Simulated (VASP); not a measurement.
# SrO in VASP: work function with PBE+D3(BJ)

Aim: the work function of SrO with PBE+D3(BJ).

Program: VASP 6.6.1. These are calculated values, not measurements. Logs are shortened: lines on timing, memory, paths and dates and some standing lists are left out, and cuts for length are marked.

### Step 1. Starting point

The cell holds a slab with vacuum, 12 atoms: a = 3.648 Å, b = 3.648 Å, c = 26.896 Å, α = 90.00°, β = 90.00°, γ = 90.00°.

The cell was built by a generator and needn't be a form met in nature.

### Step 2. Work function, PBE+D3(BJ)

Contents of INCAR:

```
PREC = Accurate
ENCUT = 520
EDIFF = 1E-6
ISMEAR = 0
SIGMA = 0.03
LREAL = F
LASPH = T
NELM = 100
ALGO = Fast
ISIF = 2
LWAVE = F
LCHARG = T
LDIPOL = T
IDIPOL = 3
DIPOL = 0.5 0.5 0.500
GGA = PE
IVDW = 12
LVHAR = T
LVACPOTAV = T
KPAR = 4
```

Contents of KPOINTS:

```
Automatic mesh
0
Gamma
  7 7 1
```

Contents of POSCAR:

```
SrO                                     
1.0
    3.6475679200      0.0000000000      0.0000000000
    0.0000000000      3.6475679200      0.0000000000
    0.0000000000      0.0000000000     26.8961000000
  Sr              O             
     6     6
Direct
     0.0000000000000000    0.0000000000000000    0.2602392268249357
     0.5000000000000000    0.5000000000000000    0.3555763916309734
     0.0000000000000000    0.0000000000000000    0.4518513149087604
     0.5000000000000000    0.5000000000000000    0.5481486850912394
     0.0000000000000000    0.0000000000000000    0.6444236083690267
     0.5000000000000000    0.5000000000000000    0.7397607731750643
     0.5000000000000000    0.5000000000000000    0.2623897574999290
     0.0000000000000000    0.0000000000000000    0.3545279249466324
     0.5000000000000000    0.5000000000000000    0.4523303885256229
     0.0000000000000000    0.0000000000000000    0.5476696114743773
     0.5000000000000000    0.5000000000000000    0.6454720750533679
     0.0000000000000000    0.0000000000000000    0.7376102425000709
```

Potentials or basis: VASP PAW PBE potentials, release 64 (Sr_sv, O).

On the command line:

```
cat potpaw_PBE.64/Sr_sv/POTCAR potpaw_PBE.64/O/POTCAR > POTCAR
mpirun -np 4 vasp_std > vasp.out
```

OUTCAR:

```text
PREC = Accurate
   ENCUT = 520
   EDIFF = 1E-6
   ISMEAR = 0
   LREAL = F
   LASPH = T
   NELM = 100
   ISIF = 2
   GGA = PE
   IVDW = 12
 IVDW          = 12

 ion  position               nearest neighbor table
   1  0.000  0.000  0.260-   8 2.54   7 2.58   7 2.58   7 2.58   7 2.58   2 3.64   2 3.64   2 3.64
                             2 3.64
   2  0.500  0.500  0.356-   7 2.51   8 2.58   8 2.58   8 2.58   8 2.58   9 2.60   1 3.64   1 3.64
                             1 3.64   1 3.64   3 3.65   3 3.65   3 3.65   3 3.65
   3  0.000  0.000  0.452-  10 2.58   9 2.58   9 2.58   9 2.58   9 2.58   8 2.62   2 3.65   2 3.65
                             2 3.65   2 3.65   4 3.66   4 3.66   4 3.66   4 3.66
   4  0.500  0.500  0.548-   9 2.58  10 2.58  10 2.58  10 2.58  10 2.58  11 2.62   5 3.65   5 3.65
                             5 3.65   5 3.65   3 3.66   3 3.66   3 3.66   3 3.66
   5  0.000  0.000  0.644-  12 2.51  11 2.58  11 2.58  11 2.58  11 2.58  10 2.60   6 3.64   6 3.64
                             6 3.64   6 3.64   4 3.65   4 3.65   4 3.65   4 3.65
   6  0.500  0.500  0.740-  11 2.54  12 2.58  12 2.58  12 2.58  12 2.58   5 3.64   5 3.64   5 3.64
                             5 3.64
   7  0.500  0.500  0.262-   2 2.51   1 2.58   1 2.58   1 2.58   1 2.58
   8  0.000  0.000  0.355-   1 2.54   2 2.58   2 2.58   2 2.58   2 2.58   3 2.62
   9  0.500  0.500  0.452-   4 2.58   3 2.58   3 2.58   3 2.58   3 2.58   2 2.60
  10  0.000  0.000  0.548-   3 2.58   4 2.58   4 2.58   4 2.58   4 2.58   5 2.60
  11  0.500  0.500  0.645-   6 2.54   5 2.58   5 2.58   5 2.58   5 2.58   4 2.62
  12  0.000  0.000  0.738-   5 2.51   6 2.58   6 2.58   6 2.58   6 2.58

  LATTYP: Found a simple tetragonal cell.
 ALAT       =     3.6475679200
 C/A-ratio  =     7.3737077938

  Lattice vectors:

 A1 = (   3.6475679200,   0.0000000000,   0.0000000000)
 A2 = (   0.0000000000,   3.6475679200,   0.0000000000)
 A3 = (   0.0000000000,   0.0000000000,  26.8961000000)

Analysis of symmetry for initial positions (statically):
=====================================================================
 Subroutine PRICEL returns:
 Original cell was already a primitive cell.

 Routine SETGRP: Setting up the symmetry group for a
 simple tetragonal supercell.

 Subroutine GETGRP returns: Found 16 space group operations
 (whereof  8 operations were pure point group operations)
 out of a pool of 16 trial point group operations.

The static configuration has the point symmetry C_4v.
 The point group associated with its full space group is D_4h.

Analysis of symmetry for dynamics (positions and initial velocities):
=====================================================================
 Subroutine PRICEL returns:
 Original cell was already a primitive cell.

 Routine SETGRP: Setting up the symmetry group for a
 simple tetragonal supercell.

 Subroutine GETGRP returns: Found 16 space group operations
 (whereof  8 operations were pure point group operations)
 out of a pool of 16 trial point group operations.

The dynamic configuration has the point symmetry C_4v.
 The point group associated with its full space group is D_4h.

 Subroutine INISYM returns: Found 16 space group operations
 (whereof  8 operations are pure point group operations),
 and found     1 'primitive' translations

----------------------------------------------------------------------------------------

                                     Primitive cell

  volume of cell :     357.8459

  direct lattice vectors                    reciprocal lattice vectors
     3.647567920  0.000000000  0.000000000     0.274155279  0.000000000  0.000000000
     0.000000000  3.647567920  0.000000000     0.000000000  0.274155279  0.000000000
     0.000000000  0.000000000 26.896100000     0.000000000  0.000000000  0.037180112

  length of vectors
     3.647567920  3.647567920 26.896100000     0.274155279  0.274155279  0.037180112

  position of ions in fractional coordinates (direct lattice)
     0.000000000  0.000000000  0.260239227
     0.500000000  0.500000000  0.355576392
     0.000000000  0.000000000  0.451851315
     0.500000000  0.500000000  0.548148685
     0.000000000  0.000000000  0.644423608
     0.500000000  0.500000000  0.739760773
     0.500000000  0.500000000  0.262389757
     0.000000000  0.000000000  0.354527925
     0.500000000  0.500000000  0.452330389
     0.000000000  0.000000000  0.547669611
     0.500000000  0.500000000  0.645472075
     0.000000000  0.000000000  0.737610243
[... 38 lines left out ...]
 ===========================================

 Found     10 irreducible k-points:

 Following reciprocal coordinates:
            Coordinates               Weight
  0.000000  0.000000  0.000000      1.000000
  0.142857  0.000000  0.000000      4.000000
  0.285714  0.000000  0.000000      4.000000
  0.428571  0.000000  0.000000      4.000000
  0.142857  0.142857  0.000000      4.000000
  0.285714  0.142857  0.000000      8.000000
  0.428571  0.142857  0.000000      8.000000
  0.285714  0.285714  0.000000      4.000000
  0.428571  0.285714  0.000000      8.000000
  0.428571  0.428571  0.000000      4.000000
   k-points           NKPTS =     10   k-points in BZ     NKDIM =     10   number of bands    NBANDS=     57
   number of dos      NEDOS =    301   number of ions     NIONS =     12
   total plane-waves  NPLWV = 156800
   dimension x,y,z NGX =    28 NGY =   28 NGZ =  200
   dimension x,y,z NGXF=    56 NGYF=   56 NGZF=  400
   ions per type =               6   6
   NGX,Y,Z   is equivalent  to a cutoff of  12.76, 12.76, 12.36 a.u.
   NGXF,Y,Z  is equivalent  to a cutoff of  25.52, 25.52, 24.72 a.u.
 SYSTEM =  unknown system
   PREC   = accura    normal or accurate (medium, high low for compatibility)
   ISTART =      0    job   : 0-new  1-cont  2-samecut
   ICHARG =      2    charge: 1-file 2-atom 10-const
   ISPIN  =      1    spin polarized calculation?
   LNONCOLLINEAR =      F non collinear calculations
   LSORBIT =      F    spin-orbit coupling
   LASPH  =      T    aspherical Exc in radial PAW
   ENCUT  =  520.0 eV  38.22 Ry    6.18 a.u.   6.78  6.78 50.01*2*pi/ulx,y,z
   NELM   =    100;   NELMIN=  2; NELMDL= -5     # of ELM steps
   EDIFF  = 0.1E-05   stopping-criterion for ELM
   LREAL  =      F    real-space projection
   EDIFFG = 0.1E-04   stopping-criterion for IOM
   NSW    =      0    number of steps for IOM
   IBRION =     -1    ionic relax: 0-MD 1-quasi-New 2-CG
   NFREE  =      0    steps in history (QN), initial steepest desc. (CG)
   ISIF   =      2    stress and relaxation
   ISYM   =      2    0-nonsym 1-usesym 2-fastsym
   POTIM  = 0.5000    time-step for ionic-motion
   TEBEG  =    0.0;   TEEND  =   0.0 temperature during run
   PSTRESS=    0.0 pullay stress
   NELECT =      96.0000    total number of electrons
   NUPDOWN=      -1.0000    fix difference up-down
   EMIN   =  10.00;   EMAX   =-10.00  energy-range for DOS
   EFERMI =   0.00;   METHOD = LEGACY
   ISMEAR =     0;   SIGMA  =   0.03  broadening in eV -4-tet -1-fermi 0-gaus
   EFERMI_NEDOS =   21; number of points for ismear=-14 and -15
   IALGO  =     68    algorithm
   IMIX   =      4    mixing-type and parameters
     AMIX     =   0.40;   BMIX     =  1.00
     AMIX_MAG =   1.60;   BMIX_MAG =  1.00
  volume/ion in A,a.u.               =      29.82       201.24
  Fermi-wavevector in a.u.,A,eV,Ry     =   1.055844  1.995256 15.167873  1.114807
  Thomas-Fermi vector in A             =   2.191058
   LORBIT       =      0    0 simple, 1 ext, 2 COOP (PROOUT), +10 PAW based schemes
   GGA     = PE    functional components
   LHFCALC =     F    Hartree Fock is set to
   AEXX    =    0.0000 exact exchange contribution
   IVDW    =    12    specifies the selected vdW correction
   LEPSILON=     F    determine dielectric tensor
   LRPA    =     F    only Hartree local field effects (RPA)
 non-spin polarized calculation
 RMM-DIIS sequential band-by-band and
 Gauss-broadening in eV      SIGMA  =   0.03
  energy-cutoff  :      520.00
  volume of cell :      357.85
 maximum number of plane-waves:      9696
 NGX is ok and might be reduce to    28
   NGX = 13   NGY = 13   NGZ =101

 dipolmoment           0.000000      0.000000     -0.000000 electrons x Angstroem

 number of electron      96.0000002 magnetization

 dipolmoment           0.000000      0.000000      0.000000 electrons x Angstroem

 Free energy of the ion-electron system (eV)
  ---------------------------------------------------
  ext. energy  EPLUGINS =         0.00000000
  ---------------------------------------------------
  free energy    TOTEN  =       -71.49247874 eV

  energy without entropy =      -71.49247874  energy(sigma->0) =      -71.49247874

 E-fermi :  -0.2107     XC(G=0):  -6.2652

 val. band max:       -0.4661549810   @ k =   0.0000   0.0000   0.0000
 cond. band min:       1.9808649622   @ k =   0.0000   0.0000   0.0000
 fundamental gap:      2.4470199432
 Fermi energy:        -0.2107061429

 k-point     1 :       0.0000    0.0000    0.0000
  band No.  band energies     occupation
      1     -33.3766      2.00000
      2     -33.3766      2.00000
      3     -33.1292      2.00000
      4     -33.0497      2.00000
      5     -32.8891      2.00000
      6     -32.8853      2.00000
[... 589 lines left out ...]
     56       5.5433      0.00000
     57       5.9215      0.00000

------------------------ aborting loop because EDIFF is reached ----------------------------------------

 Edisp (eV)   -2.43863

 E8    (eV) :    -1.2062

  FORCE on cell =-STRESS in cart. coord.  units (eV):
  Direction    XX          YY          ZZ          XY          YZ          ZX
  --------------------------------------------------------------------------------------
  -------------------------------------------------------------------------------------
  Total      -2.36825    -2.36825    -0.48897     0.00000     0.00000     0.00000
  in kB     -10.60332   -10.60332    -2.18925     0.00000     0.00000     0.00000
  external pressure =       -7.80 kB  Pullay stress =        0.00 kB

 VOLUME and BASIS-vectors are now :
 -----------------------------------------------------------------------------
  energy-cutoff  :      520.00
  volume of cell :      357.85
      direct lattice vectors                 reciprocal lattice vectors
     3.647567920  0.000000000  0.000000000     0.274155279  0.000000000  0.000000000
     0.000000000  3.647567920  0.000000000     0.000000000  0.274155279  0.000000000
     0.000000000  0.000000000 26.896100000     0.000000000  0.000000000  0.037180112

 POSITION                                       TOTAL-FORCE (eV/Angst)
 -----------------------------------------------------------------------------------
      0.00000      0.00000      6.99942        -0.000000     -0.000000      0.010138
      1.82378      1.82378      9.56362        -0.000000     -0.000000      0.006868
      0.00000      0.00000     12.15304         0.000000      0.000000      0.001134
      1.82378      1.82378     14.74306        -0.000000     -0.000000     -0.001134
      0.00000      0.00000     17.33248        -0.000000      0.000000     -0.006868
      1.82378      1.82378     19.89668        -0.000000      0.000000     -0.010138
      1.82378      1.82378      7.05726        -0.000000      0.000000      0.003639
      0.00000      0.00000      9.53542        -0.000000      0.000000      0.009239
      1.82378      1.82378     12.16592        -0.000000     -0.000000     -0.003364
      0.00000      0.00000     14.73018         0.000000      0.000000      0.003364
      1.82378      1.82378     17.36068        -0.000000     -0.000000     -0.009239
      0.00000      0.00000     19.83884        -0.000000     -0.000000     -0.003639
 -----------------------------------------------------------------------------------
    total drift:                                0.000000      0.000000      0.000000

  FREE ENERGIE OF THE ION-ELECTRON SYSTEM (eV)
  ---------------------------------------------------
  free  energy   TOTEN  =       -73.9311084910 eV

  energy  without entropy=      -73.9311084910  energy(sigma->0) =      -73.93110849

 vacuum level on the upper side and lower side of the slab         3.087         3.087
```

Wall time 2.5 min (4 MPI ranks of Intel Xeon 6975P-C (Granite Rapids), shared host); peak memory 0.48 GiB.

Results:

```
Free energy                            : -73.9311 eV
Largest force                          : 0.010 eV/Å
Band gap on the k mesh                 : 2.45 eV, direct
Dispersion energy per atom             : -0.203 eV
Ionisation potential of the upper face : 3.55 eV
```

Forces on the atoms (eV/Å):
```
Sr   0.000  0.000  0.010
Sr   0.000  0.000  0.007
Sr   0.000  0.000  0.001
Sr   0.000  0.000 -0.001
Sr   0.000  0.000 -0.007
Sr   0.000  0.000 -0.010
O    0.000  0.000  0.004
O    0.000  0.000  0.009
O    0.000  0.000 -0.003
O    0.000  0.000  0.003
O    0.000  0.000 -0.009
O    0.000  0.000 -0.004
```

PBE gaps usually lie below the measured ones, often by a third to a half.
